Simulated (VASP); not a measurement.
# BeTe: effective masses

BeTe, F-43m (no. 216), 2 atoms in the cell. TB-mBJ, effective masses by finite differences; PAW potentials Te, Be (PBE set).

Step in k (1/Å): 0.005.

## Input

INCAR.step1:
```
PREC = Accurate ; ENCUT = 750
EDIFF = 1E-8 ; ISMEAR = 0
SIGMA = 0.02 ; LASPH = True
LREAL = False ; ALGO = Normal
NELM = 120 ; LWAVE = True
LCHARG = False ; NBANDS = 11
KPAR = 2 ; METAGGA = MBJ
```

INCAR.step2, as INCAR.step1 but for:
```
+ ISTART = 1
+ LORBIT = 10
```

INCAR.step3, as INCAR.step2 but for:
```
- LWAVE = True
+ LWAVE = False
```

KPOINTS:
```
Automatic mesh
0
Gamma
  12 12 12
  0 0 0
```

KPOINTS_OPT.step1:
```
path GXWKGLUWLK,UX
16
line-mode
reciprocal
 0.0000000000  0.0000000000  0.0000000000  G
 0.5000000000  0.0000000000  0.5000000000  X

 0.5000000000  0.0000000000  0.5000000000  X
 0.5000000000  0.2500000000  0.7500000000  W

 0.5000000000  0.2500000000  0.7500000000  W
 0.3750000000  0.3750000000  0.7500000000  K

 0.3750000000  0.3750000000  0.7500000000  K
 0.0000000000  0.0000000000  0.0000000000  G

 0.0000000000  0.0000000000  0.0000000000  G
 0.5000000000  0.5000000000  0.5000000000  L

 0.5000000000  0.5000000000  0.5000000000  L
 0.6250000000  0.2500000000  0.6250000000  U

 0.6250000000  0.2500000000  0.6250000000  U
 0.5000000000  0.2500000000  0.7500000000  W

 0.5000000000  0.2500000000  0.7500000000  W
 0.5000000000  0.5000000000  0.5000000000  L

 0.5000000000  0.5000000000  0.5000000000  L
 0.3750000000  0.3750000000  0.7500000000  K

 0.6250000000  0.2500000000  0.6250000000  U
 0.5000000000  0.0000000000  0.5000000000  X
```

KPOINTS_OPT.step2:
```
band edges and their surroundings
46
Reciprocal
  0.0000000000   0.0000000000   0.0000000000 1
 -0.0000000000   0.0132257758   0.0132257758 1
  0.0000000000  -0.0132257758  -0.0132257758 1
  0.0132257758   0.0000000000   0.0132257758 1
 -0.0132257758   0.0000000000  -0.0132257758 1
  0.0132257758   0.0132257758   0.0000000000 1
 -0.0132257758  -0.0132257758   0.0000000000 1
  0.0132257758   0.0132257758   0.0264515515 1
 -0.0132257758   0.0132257758  -0.0000000000 1
  0.0132257758  -0.0132257758   0.0000000000 1
 -0.0132257758  -0.0132257758  -0.0264515515 1
  0.0132257758   0.0264515515   0.0132257758 1
[... 25 lines left out ...]
  0.4867742242   0.4735484485  -0.0132257758 1
  0.5264515515   0.5132257758   0.0132257758 1
  0.5000000000   0.4867742242   0.0132257758 1
  0.5000000000   0.5132257758  -0.0132257758 1
  0.4735484485   0.4867742242  -0.0132257758 1
  0.5093520357   0.5093520357   0.0187040715 1
  0.4906479643   0.4906479643  -0.0187040715 1
  0.5152718104   0.5152718104   0.0152718104 1
  0.4847281896   0.4847281896  -0.0152718104 1
```

KPOINTS_OPT.step3:
```
band edges and their surroundings
46
Reciprocal
  0.0000000000   0.0000000000   0.0000000000 1
 -0.0000000000   0.0022042960   0.0022042960 1
  0.0000000000  -0.0022042960  -0.0022042960 1
  0.0022042960   0.0000000000   0.0022042960 1
 -0.0022042960   0.0000000000  -0.0022042960 1
  0.0022042960   0.0022042960   0.0000000000 1
 -0.0022042960  -0.0022042960   0.0000000000 1
  0.0022042960   0.0022042960   0.0044085919 1
 -0.0022042960   0.0022042960   0.0000000000 1
  0.0022042960  -0.0022042960  -0.0000000000 1
 -0.0022042960  -0.0022042960  -0.0044085919 1
  0.0022042960   0.0044085919   0.0022042960 1
[... 25 lines left out ...]
  0.4977957040   0.4955914081  -0.0022042960 1
  0.5044085919   0.5022042960   0.0022042960 1
  0.5000000000   0.4977957040   0.0022042960 1
  0.5000000000   0.5022042960  -0.0022042960 1
  0.4955914081   0.4977957040  -0.0022042960 1
  0.5015586726   0.5015586726   0.0031173452 1
  0.4984413274   0.4984413274  -0.0031173452 1
  0.5025453017   0.5025453017   0.0025453017 1
  0.4974546983   0.4974546983  -0.0025453017 1
```

POSCAR:
```
BeTe
1.0
    0.0000000000      2.7700000000      2.7700000000
    2.7700000000      0.0000000000      2.7700000000
    2.7700000000      2.7700000000      0.0000000000
Te Be
1 1
Direct
    0.7500000000      0.7500000000      0.7500000000
    0.0000000000      0.0000000000      0.0000000000
```

Commands (each step's output is kept before the next begins):
```
cat potpaw_PBE.64/Te/POTCAR potpaw_PBE.64/Be/POTCAR > POTCAR
cp INCAR.step1 INCAR
cp KPOINTS_OPT.step1 KPOINTS_OPT
mpirun -np 2 vasp_std > vasp.out
cp INCAR.step2 INCAR
cp KPOINTS_OPT.step2 KPOINTS_OPT
mpirun -np 2 vasp_std > vasp.out
cp INCAR.step3 INCAR
cp KPOINTS_OPT.step3 KPOINTS_OPT
mpirun -np 2 vasp_std > vasp.out
```

## Result

- Electron density-of-states mass, one valley: 0.494
- Gap between the edges (eV): 2.53

Hole masses (free-electron masses) by Cartesian direction:

| Band | From the edge (eV) | x | y | z | 110 | 111 |
|---|---|---|---|---|---|---|
| 4 | 0.000 | 0.365 | 0.365 | 0.365 | 2.413 | 0.835 |
| 3 | 0.000 | 0.367 | 0.367 | 0.367 | 0.369 | 0.864 |
| 2 | 0.000 | 0.241 | 0.241 | 0.241 | 0.154 | 0.138 |

Electron masses (free-electron masses) by Cartesian direction:

| Band | From the edge (eV) | x | y | z | 110 | 111 |
|---|---|---|---|---|---|---|
| 5 | 0.000 | 0.257 | 0.257 | 1.818 | 0.254 | 0.358 |

The valence top lies at (0, 0, 0) in units of the reciprocal lattice, where 3 bands meet.

The conduction bottom lies at (0.5, 0.5, 0) in units of the reciprocal lattice; its principal masses are 1.818, 0.257, 0.257.

Limits: very small steps in k measure the noise of the levels more than their curvature; spin-orbit coupling is left out, which splits the bands that meet at the valence top and changes their masses; spin-orbit coupling is left out, which changes bands, gaps and masses where heavy elements take part.

VASP 6.6.1 took 274 s on 2 cores (Intel Xeon 6975P-C (Granite Rapids)), a shared host.
